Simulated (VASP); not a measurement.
# Settings for BN: quasi-harmonic thermal expansion

BN, F-43m (no. 216), 2 atoms in the cell. PBEsol, quasi-harmonic thermal expansion; PAW potentials N, B (PBE set). VASP 6.6.1.

Wanted: linear expansion at 300 K within 6 %; zero point expansion within 0.03 % of volume.

Geometry: relaxed with this functional.

The series start from Plane-wave cutoff (eV): 520; k mesh: 10x10x10; Projectors in real space: False; Supercell: 2x2x2. Each series keeps the choices made before it, and each single choice may use up half of a tolerance. Times cover all steps of a run.

## Plane-wave cutoff (eV)

| Plane-wave cutoff (eV) | Linear expansion at 300 K (10⁻⁶/K) | Zero point expansion (% of volume) |
|---|---|---|
| 400 | 1.582 | 1.140 |
| 520 | 1.62 | 1.151 |
| 640 (reference) | 1.632 | 1.158 |

Chosen: 520, the loosest value from which every tighter one stays within half of the tolerance.

## k mesh

| k mesh | Linear expansion at 300 K (10⁻⁶/K) | Zero point expansion (% of volume) |
|---|---|---|
| 6x6x6 | 1.618 | 1.149 |
| 10x10x10 | 1.62 | 1.151 |
| 14x14x14 (reference) | 1.62 | 1.151 |

Chosen: 6x6x6.

## Projectors in real space

| Projectors in real space | Linear expansion at 300 K (10⁻⁶/K) | Zero point expansion (% of volume) |
|---|---|---|
| False | 1.618 | 1.149 |
| Auto | 1.601 | 1.147 |

Chosen: False.

## Supercell

| Supercell | Linear expansion at 300 K (10⁻⁶/K) | Zero point expansion (% of volume) |
|---|---|---|
| 2x2x2 | 1.618 | 1.149 |
| 3x3x3 (reference) | 1.706 | 1.168 |

Chosen: 3x3x3; the next looser run is off by more than half of the tolerance, so convergence isn't shown beyond this value.

A joint check of all choices isn't shown.

## The input

INCAR.step1:
```
PREC = Accurate
ENCUT = 600
EDIFF = 1E-7
ISMEAR = 0
SIGMA = 0.02
LREAL = F
LASPH = T
ALGO = Normal
NELM = 120
LWAVE = F
LCHARG = F
GGA = PS
KPAR = 8
ISIF = 2
```

INCAR.step7, as INCAR.step1 but for:
```
- ENCUT = 600
- KPAR = 8
+ ENCUT = 520
+ LPHON_DISPERSION = T
+ PHON_NWRITE = -2
+ KPAR = 2
+ IBRION = 6
+ NFREE = 2
+ POTIM = 0.015
+ NSW = 1
```

KPOINTS.step1:
```
k-points
0
Gamma
  14 14 14
```

KPOINTS.step7:
```
Automatic mesh
0
Gamma
  2 2 2
  0 0 0
```

QPOINTS:
```
q mesh
0
Gamma
  14 14 14
  0 0 0
```

POSCAR.step1:
```
BN
 1.0000000000000000
    -0.0000000000000000    1.7852428811133436    1.7852428811133436
     1.7852428811133436   -0.0000000000000000    1.7852428811133436
     1.7852428811133436    1.7852428811133436    0.0000000000000000
 N   B
   1   1
Direct
  0.2500000000000000  0.2500000000000000  0.2500000000000000
  0.0000000000000000  0.0000000000000000 -0.0000000000000000
```

POSCAR.step2:
```
BN
 1.0000000000000000
    -0.0000000000000000    1.7974292166043537    1.7974292166043537
     1.7974292166043537   -0.0000000000000000    1.7974292166043537
     1.7974292166043537    1.7974292166043537    0.0000000000000000
 N   B
   1   1
Direct
  0.2500000000000001  0.2500000000000001  0.2499999999999999
  0.0000000000000000  0.0000000000000000 -0.0000000000000000
```

POSCAR.step3:
```
BN
 1.0000000000000000
    -0.0000000000000000    1.8094525119545748    1.8094525119545748
     1.8094525119545748   -0.0000000000000000    1.8094525119545748
     1.8094525119545748    1.8094525119545748    0.0000000000000000
 N   B
   1   1
Direct
  0.2500000000000000  0.2500000000000000  0.2500000000000000
  0.0000000000000000  0.0000000000000000 -0.0000000000000000
```

POSCAR.step4:
```
BN
 1.0000000000000000
    -0.0000000000000000    1.8213181133657874    1.8213181133657874
     1.8213181133657874   -0.0000000000000000    1.8213181133657874
     1.8213181133657874    1.8213181133657874    0.0000000000000000
 N   B
   1   1
Direct
  0.2500000000000000  0.2500000000000000  0.2500000000000000
  0.0000000000000000  0.0000000000000000 -0.0000000000000000
```

POSCAR.step5:
```
BN
 1.0000000000000000
    -0.0000000000000000    1.8330310919511879    1.8330310919511879
     1.8330310919511879   -0.0000000000000000    1.8330310919511879
     1.8330310919511879    1.8330310919511879    0.0000000000000000
 N   B
   1   1
Direct
  0.2500000000000000  0.2500000000000000  0.2500000000000000
  0.0000000000000000  0.0000000000000000 -0.0000000000000000
```

POSCAR.step6:
```
BN
 1.0000000000000000
    -0.0000000000000000    1.8445962628303840    1.8445962628303840
     1.8445962628303840   -0.0000000000000000    1.8445962628303840
     1.8445962628303840    1.8445962628303840    0.0000000000000000
 N   B
   1   1
Direct
  0.2500000000000000  0.2500000000000000  0.2500000000000000
  0.0000000000000000  0.0000000000000000 -0.0000000000000000
```

POSCAR.step7:
```
BN
 1.0000000000000000
     0.0000000000000000    5.3557286433400311    5.3557286433400311
     5.3557286433400311    0.0000000000000000    5.3557286433400311
     5.3557286433400311    5.3557286433400311    0.0000000000000000
 N   B
  27  27
Direct
  0.0833333333333333  0.0833333333333333  0.0833333333333334
  0.0833333333333333  0.0833333333333333  0.4166666666666667
  0.0833333333333332  0.0833333333333332  0.7500000000000001
  0.0833333333333333  0.4166666666666667  0.0833333333333334
  0.0833333333333333  0.4166666666666666  0.4166666666666667
  0.0833333333333332  0.4166666666666669  0.7500000000000001
  0.0833333333333332  0.7500000000000000  0.0833333333333335
  0.0833333333333335  0.7500000000000001  0.4166666666666666
  0.0833333333333332  0.7499999999999998  0.7500000000000001
  0.4166666666666667  0.0833333333333333  0.0833333333333333
  0.4166666666666666  0.0833333333333333  0.4166666666666667
  0.4166666666666669  0.0833333333333332  0.7500000000000001
  0.4166666666666667  0.4166666666666667  0.0833333333333334
  0.4166666666666666  0.4166666666666666  0.4166666666666667
  0.4166666666666669  0.4166666666666669  0.7500000000000001
  0.4166666666666667  0.7500000000000001  0.0833333333333334
  0.4166666666666666  0.7500000000000001  0.4166666666666667
  0.4166666666666667  0.7499999999999998  0.7500000000000001
  0.7500000000000001  0.0833333333333333  0.0833333333333334
  0.7500000000000001  0.0833333333333335  0.4166666666666666
  0.7499999999999998  0.0833333333333332  0.7500000000000001
  0.7500000000000001  0.4166666666666667  0.0833333333333333
  0.7500000000000001  0.4166666666666666  0.4166666666666667
  0.7499999999999998  0.4166666666666667  0.7500000000000001
  0.7500000000000001  0.7500000000000001  0.0833333333333334
  0.7499999999999998  0.7499999999999998  0.4166666666666669
  0.7499999999999998  0.7499999999999998  0.7500000000000001
  0.0000000000000000  0.0000000000000000 -0.0000000000000000
 -0.0000000000000000 -0.0000000000000000  0.3333333333333334
 -0.0000000000000001 -0.0000000000000001  0.6666666666666667
  0.0000000000000000  0.3333333333333334 -0.0000000000000000
 -0.0000000000000000  0.3333333333333334  0.3333333333333334
 -0.0000000000000001  0.3333333333333333  0.6666666666666667
  0.0000000000000000  0.6666666666666667 -0.0000000000000000
 -0.0000000000000000  0.6666666666666669  0.3333333333333334
 -0.0000000000000001  0.6666666666666667  0.6666666666666667
  0.3333333333333334  0.0000000000000000 -0.0000000000000000
  0.3333333333333334 -0.0000000000000000  0.3333333333333334
  0.3333333333333333 -0.0000000000000001  0.6666666666666667
  0.3333333333333334  0.3333333333333334 -0.0000000000000000
  0.3333333333333333  0.3333333333333333  0.3333333333333334
  0.3333333333333333  0.3333333333333333  0.6666666666666667
  0.3333333333333335  0.6666666666666669 -0.0000000000000001
  0.3333333333333335  0.6666666666666669  0.3333333333333332
  0.3333333333333333  0.6666666666666667  0.6666666666666667
  0.6666666666666667  0.0000000000000000 -0.0000000000000000
  0.6666666666666669 -0.0000000000000000  0.3333333333333334
  0.6666666666666667 -0.0000000000000001  0.6666666666666667
  0.6666666666666669  0.3333333333333335 -0.0000000000000001
  0.6666666666666669  0.3333333333333335  0.3333333333333332
  0.6666666666666667  0.3333333333333333  0.6666666666666667
  0.6666666666666667  0.6666666666666667 -0.0000000000000000
  0.6666666666666667  0.6666666666666667  0.3333333333333335
  0.6666666666666666  0.6666666666666666  0.6666666666666669
```

POSCAR.step8:
```
BN
 1.0000000000000000
     0.0000000000000000    5.3922876498130616    5.3922876498130616
     5.3922876498130616    0.0000000000000000    5.3922876498130616
     5.3922876498130616    5.3922876498130616    0.0000000000000000
 N   B
  27  27
Direct
  0.0833333333333333  0.0833333333333333  0.0833333333333333
  0.0833333333333333  0.0833333333333333  0.4166666666666667
  0.0833333333333333  0.0833333333333333  0.7499999999999999
  0.0833333333333333  0.4166666666666667  0.0833333333333333
  0.0833333333333334  0.4166666666666666  0.4166666666666666
  0.0833333333333333  0.4166666666666667  0.7499999999999999
  0.0833333333333333  0.7499999999999999  0.0833333333333333
  0.0833333333333331  0.7499999999999999  0.4166666666666669
  0.0833333333333333  0.7499999999999999  0.7499999999999999
  0.4166666666666667  0.0833333333333333  0.0833333333333333
  0.4166666666666666  0.0833333333333334  0.4166666666666666
  0.4166666666666667  0.0833333333333333  0.7499999999999999
  0.4166666666666666  0.4166666666666666  0.0833333333333334
  0.4166666666666666  0.4166666666666666  0.4166666666666666
  0.4166666666666667  0.4166666666666667  0.7499999999999999
  0.4166666666666667  0.7499999999999999  0.0833333333333333
  0.4166666666666665  0.7499999999999999  0.4166666666666668
  0.4166666666666667  0.7499999999999999  0.7499999999999999
  0.7499999999999999  0.0833333333333333  0.0833333333333333
  0.7499999999999999  0.0833333333333332  0.4166666666666668
  0.7499999999999999  0.0833333333333333  0.7499999999999999
  0.7499999999999999  0.4166666666666667  0.0833333333333333
  0.7499999999999999  0.4166666666666665  0.4166666666666668
  0.7499999999999999  0.4166666666666667  0.7499999999999999
  0.7499999999999999  0.7499999999999999  0.0833333333333333
  0.7499999999999999  0.7499999999999999  0.4166666666666667
  0.7499999999999999  0.7499999999999999  0.7499999999999999
  0.0000000000000000  0.0000000000000000 -0.0000000000000000
  0.0000000000000000  0.0000000000000000  0.3333333333333333
  0.0000000000000000  0.0000000000000000  0.6666666666666666
  0.0000000000000000  0.3333333333333333 -0.0000000000000000
 -0.0000000000000001  0.3333333333333332  0.3333333333333334
 -0.0000000000000003  0.3333333333333331  0.6666666666666670
  0.0000000000000000  0.6666666666666666 -0.0000000000000000
 -0.0000000000000001  0.6666666666666669  0.3333333333333334
 -0.0000000000000002  0.6666666666666664  0.6666666666666669
  0.3333333333333333  0.0000000000000000 -0.0000000000000000
  0.3333333333333332 -0.0000000000000001  0.3333333333333334
  0.3333333333333331 -0.0000000000000003  0.6666666666666670
  0.3333333333333333  0.3333333333333333 -0.0000000000000000
  0.3333333333333333  0.3333333333333333  0.3333333333333333
  0.3333333333333331  0.3333333333333331  0.6666666666666669
  0.3333333333333333  0.6666666666666666 -0.0000000000000000
  0.3333333333333331  0.6666666666666665  0.3333333333333335
  0.3333333333333334  0.6666666666666666  0.6666666666666666
  0.6666666666666666  0.0000000000000000 -0.0000000000000000
  0.6666666666666669 -0.0000000000000001  0.3333333333333334
  0.6666666666666664 -0.0000000000000002  0.6666666666666669
  0.6666666666666666  0.3333333333333333 -0.0000000000000000
  0.6666666666666665  0.3333333333333331  0.3333333333333335
  0.6666666666666666  0.3333333333333334  0.6666666666666666
  0.6666666666666666  0.6666666666666666 -0.0000000000000000
  0.6666666666666666  0.6666666666666666  0.3333333333333334
  0.6666666666666666  0.6666666666666666  0.6666666666666666
```

POSCAR.step9:
```
BN
 1.0000000000000000
     0.0000000000000000    5.4283575358637242    5.4283575358637242
     5.4283575358637242    0.0000000000000000    5.4283575358637242
     5.4283575358637242    5.4283575358637242    0.0000000000000000
 N   B
  27  27
Direct
  0.0833333333333333  0.0833333333333333  0.0833333333333333
  0.0833333333333333  0.0833333333333333  0.4166666666666666
  0.0833333333333333  0.0833333333333333  0.7499999999999999
  0.0833333333333333  0.4166666666666666  0.0833333333333334
  0.0833333333333334  0.4166666666666667  0.4166666666666666
  0.0833333333333333  0.4166666666666667  0.7499999999999999
  0.0833333333333332  0.7499999999999998  0.0833333333333334
  0.0833333333333334  0.7500000000000001  0.4166666666666666
  0.0833333333333335  0.7500000000000001  0.7499999999999998
  0.4166666666666666  0.0833333333333333  0.0833333333333333
  0.4166666666666667  0.0833333333333334  0.4166666666666666
  0.4166666666666667  0.0833333333333333  0.7499999999999999
  0.4166666666666666  0.4166666666666666  0.0833333333333333
  0.4166666666666666  0.4166666666666666  0.4166666666666666
  0.4166666666666666  0.4166666666666666  0.7500000000000001
  0.4166666666666668  0.7500000000000001  0.0833333333333332
  0.4166666666666666  0.7500000000000001  0.4166666666666666
  0.4166666666666669  0.7500000000000001  0.7499999999999998
  0.7499999999999999  0.0833333333333333  0.0833333333333333
  0.7500000000000001  0.0833333333333334  0.4166666666666666
  0.7500000000000001  0.0833333333333335  0.7499999999999998
  0.7500000000000001  0.4166666666666668  0.0833333333333332
  0.7500000000000001  0.4166666666666666  0.4166666666666666
  0.7500000000000001  0.4166666666666669  0.7499999999999998
  0.7499999999999999  0.7499999999999999  0.0833333333333333
  0.7499999999999999  0.7499999999999999  0.4166666666666667
  0.7499999999999999  0.7499999999999999  0.7499999999999999
  0.0000000000000000  0.0000000000000000 -0.0000000000000000
  0.0000000000000000  0.0000000000000000  0.3333333333333333
  0.0000000000000000  0.0000000000000000  0.6666666666666666
  0.0000000000000000  0.3333333333333333 -0.0000000000000000
  0.0000000000000001  0.3333333333333333  0.3333333333333332
  0.0000000000000000  0.3333333333333334  0.6666666666666666
  0.0000000000000000  0.6666666666666666 -0.0000000000000000
  0.0000000000000000  0.6666666666666666  0.3333333333333333
  0.0000000000000002  0.6666666666666666  0.6666666666666664
  0.3333333333333333  0.0000000000000000 -0.0000000000000000
  0.3333333333333333  0.0000000000000001  0.3333333333333332
  0.3333333333333334  0.0000000000000000  0.6666666666666666
  0.3333333333333333  0.3333333333333333 -0.0000000000000000
  0.3333333333333333  0.3333333333333333  0.3333333333333333
  0.3333333333333334  0.3333333333333334  0.6666666666666666
  0.3333333333333334  0.6666666666666666 -0.0000000000000001
  0.3333333333333333  0.6666666666666666  0.3333333333333333
  0.3333333333333335  0.6666666666666666  0.6666666666666664
  0.6666666666666666  0.0000000000000000 -0.0000000000000000
  0.6666666666666666  0.0000000000000000  0.3333333333333333
  0.6666666666666666  0.0000000000000002  0.6666666666666664
  0.6666666666666666  0.3333333333333334 -0.0000000000000001
  0.6666666666666666  0.3333333333333333  0.3333333333333333
  0.6666666666666666  0.3333333333333335  0.6666666666666664
  0.6666666666666666  0.6666666666666666 -0.0000000000000000
  0.6666666666666666  0.6666666666666666  0.3333333333333334
  0.6666666666666666  0.6666666666666666  0.6666666666666666
```

3 further input files aren't shown.

Commands (each step's output is kept before the next begins):
```
cat potpaw_PBE.64/N/POTCAR potpaw_PBE.64/B/POTCAR > POTCAR
cp INCAR.step1 INCAR
cp KPOINTS.step1 KPOINTS
cp POSCAR.step1 POSCAR
mpirun -np 8 vasp_std > vasp.out
rm WAVECAR CHG
cp POSCAR.step2 POSCAR
mpirun -np 8 vasp_std > vasp.out
rm WAVECAR CHG
cp POSCAR.step3 POSCAR
mpirun -np 8 vasp_std > vasp.out
rm WAVECAR CHG
cp POSCAR.step4 POSCAR
mpirun -np 8 vasp_std > vasp.out
rm WAVECAR CHG
cp POSCAR.step5 POSCAR
mpirun -np 8 vasp_std > vasp.out
rm WAVECAR CHG
cp POSCAR.step6 POSCAR
mpirun -np 8 vasp_std > vasp.out
rm WAVECAR CHG
cp INCAR.step7 INCAR
cp KPOINTS.step7 KPOINTS
cp POSCAR.step7 POSCAR
mpirun -np 8 vasp_std > vasp.out
rm WAVECAR CHG
cp POSCAR.step8 POSCAR
mpirun -np 8 vasp_std > vasp.out
rm WAVECAR CHG
cp POSCAR.step9 POSCAR
mpirun -np 8 vasp_std > vasp.out
rm WAVECAR CHG
cp POSCAR.step10 POSCAR
mpirun -np 8 vasp_std > vasp.out
rm WAVECAR CHG
cp POSCAR.step11 POSCAR
mpirun -np 8 vasp_std > vasp.out
rm WAVECAR CHG
cp POSCAR.step12 POSCAR
mpirun -np 8 vasp_std > vasp.out
```

Limits: the static energies keep one cutoff and one mesh throughout; the series move the phonon steps alone; the cell was relaxed beforehand at a higher cutoff and on a dense mesh; whether these settings would do for relaxing it wasn't tried.

The chosen input took VASP 6.6.1 1053 s on 8 cores (Intel Xeon Platinum 8488C (Sapphire Rapids)), a shared host.
